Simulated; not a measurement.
Level of theory: DFT PBE, scalar-relativistic, plane waves, PAW. All cells share a 420 eV cutoff and Γ-centred k meshes spaced at most about 0.3 Å⁻¹ (about 0.25 or finer for metals, 2π included). No spin polarisation.

These are static total energies at zero pressure.

Two forms of Nb4Al2F were relaxed alike.

1.

```cif
data_structure
_symmetry_space_group_name_H-M 'C222'
_symmetry_Int_Tables_number 21
_cell_length_a 4.6374
_cell_length_b 13.6899
_cell_length_c 3.7187
_cell_angle_alpha 90.000
_cell_angle_beta 90.000
_cell_angle_gamma 90.000
_cell_volume 236.09
loop_
_atom_site_label
_atom_site_type_symbol
_atom_site_symmetry_multiplicity
_atom_site_Wyckoff_symbol
_atom_site_fract_x
_atom_site_fract_y
_atom_site_fract_z
_atom_site_occupancy
Al1 Al 4 k 0.25000 0.25000 0.74344 1
Nb1 Nb 8 l 0.78788 0.39518 0.76283 1
F1 F 2 a 0.00000 0.00000 0.00000 1
```

2.

```cif
data_structure
_symmetry_space_group_name_H-M 'Fmmm'
_symmetry_Int_Tables_number 69
_cell_length_a 3.5953
_cell_length_b 4.2443
_cell_length_c 30.6037
_cell_angle_alpha 90.000
_cell_angle_beta 90.000
_cell_angle_gamma 90.000
_cell_volume 467.00
loop_
_atom_site_label
_atom_site_type_symbol
_atom_site_symmetry_multiplicity
_atom_site_Wyckoff_symbol
_atom_site_fract_x
_atom_site_fract_y
_atom_site_fract_z
_atom_site_occupancy
Al1 Al 8 i 0.50000 0.00000 0.13857 1
Nb1 Nb 8 i 0.00000 0.00000 0.06824 1
Nb2 Nb 8 i 0.50000 0.00000 0.29012 1
F1 F 4 a 0.00000 0.00000 0.00000 1
```

Question: Which would you expect to be lower, and how large is the difference?

Answer: Cell 2 is lower, by 208 meV/atom. Cell 1 has space group C222 (No. 21), 16.9 Å³/atom and no gap on its mesh; cell 2 has space group Fmmm (No. 69), 16.7 Å³/atom and no gap. Counting Al or Nb atoms around F (for each partner element, those within 1.25 times its shortest distance or 1.15 times the sum of covalent radii, where it is the nearest in units of that sum or under 1.3), cell 1 has F 4 and cell 2 has F 2. In cell 1, Al is surrounded by 4 Nb at 2.71–2.74 Å, 2 Nb at 2.92 Å, 4 Al at 2.94–3.00 Å and 2 Nb at 3.19 Å; Nb is surrounded by 1 F at 2.15 Å, 2 Nb at 2.64–2.77 Å, 2 Al at 2.71–2.74 Å, 1 Al at 2.92 Å, 1 Al at 3.19 Å, 5 Nb at 3.20–3.48 Å and 1 F at 3.45 Å; F is surrounded by 4 Nb at 2.15 Å. In cell 2, Al has 4 Al at 2.78 Å, 4 Nb at 2.80–2.83 Å and 4 Nb at 3.02–3.04 Å; around Nb on its first site lie 1 F at 2.09 Å, 4 Nb at 2.78 Å, 2 Al at 2.80 Å, 2 Al at 3.02 Å, 4 F at 3.48 Å and 2 Nb at 3.60 Å; around F lie 2 Nb at 2.09 Å; 1 more site not described. Origin: cell 1 and cell 2, each invented, then shaken at random and relaxed again.

A magnetic state wasn't ruled out in cells without spin, among them C222, Fmmm. Cells relaxed within their symmetry can be saddle points.
